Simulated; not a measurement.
# Structure optimisation: strontium, A15

All numbers below come from DFT, PBEsol, plane waves (420 eV) with PAW, scalar-relativistic. (PAW data from PBE, frozen cores regenerated.)

k-point mesh 4×4×4, Fermi-Dirac smearing 0.1 eV, no spin polarisation. Cell and atoms relax.

Starting structure:

```xyz
8
Lattice="7.6662 0.0000 0.0000 0.0000 7.6662 0.0000 0.0000 0.0000 7.6662" Properties=species:S:1:pos:R:3 pbc="T T T"
Sr    0.0000    0.0000    0.0000
Sr    3.8331    3.8331    3.8331
Sr    1.9166    0.0000    3.8331
Sr    5.7497    0.0000    3.8331
Sr    3.8331    1.9166    0.0000
Sr    3.8331    5.7497    0.0000
Sr    0.0000    3.8331    1.9166
Sr    0.0000    3.8331    5.7497
```

Question: What cell does the relaxation end in?

Answer: Pm-3n with a = 7.487 Å; 52.45 Å³ per atom against 56.32 at the start (-6.9 %).

Question: How much energy does the relaxation gain?

Answer: 8.8 meV per atom.

Time and hardware: the PBEsol relaxation behind this (8 atoms in its input) took 13 s of wall time on 4 threads of Arm Neoverse V2, with a peak memory of 0.88 GiB. The host was shared with other jobs. The program was a development build.
